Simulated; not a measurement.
# Structure relaxation of Ta3Cd

Level of theory: DFT PBE, scalar-relativistic, plane waves, PAW. Cutoff 420 eV, Γ-centred k mesh, Gaussian smearing, no spin polarisation in the final step.

A relaxed cell is given with its space group left out.

```xyz
8
Lattice="5.2999 0.0000 0.0000 0.0000 5.2999 0.0000 0.0000 0.0000 5.2999" Properties=species:S:1:pos:R:3 pbc="T T T"
Ta    0.0000    2.6500    1.3250
Ta    0.0000    2.6500    3.9750
Ta    1.3250    0.0000    2.6500
Ta    3.9750    0.0000    2.6500
Ta    2.6500    3.9750    0.0000
Ta    2.6500    1.3250    0.0000
Cd    0.0000    0.0000    0.0000
Cd    2.6500    2.6500    2.6500
```

Formation energies are uncorrected and refer to the elements' standard structures at the same level.

Task: What space group does it have?

Result: Pm-3n (No. 223). Conventional cell: a = 5.300 Å. Around Ta lie 2 Ta at 2.65 Å, 4 Cd at 2.96 Å and 8 Ta at 3.25 Å; around Cd lie 12 Ta at 2.96 Å.

Task: How far does it lie from the elements in energy?

Result: 0.28 eV/atom.

Task: Is it a metal?

Result: Yes, bands cross the Fermi level on the 8×8×8 mesh.

The final run used a 8×8×8 mesh on its 8-atom cell and 0.10 eV smearing. The k mesh leaves about 4 meV/atom of noise in metals. Spin–orbit coupling is left out. The cell came from a trial start, so Ta3Cd may not exist in this structure.

Time and hardware: 5 timed runs behind this needed 5.4 s to 2.5 min of wall time each (median 11 s), on one thread (processor not recorded). For example: PBE single point, 9 s; PBE cell relaxation (2 runs), 57 s to 2.5 min each. The times give a sense of scale, and aren't a controlled comparison. The program was a development build.
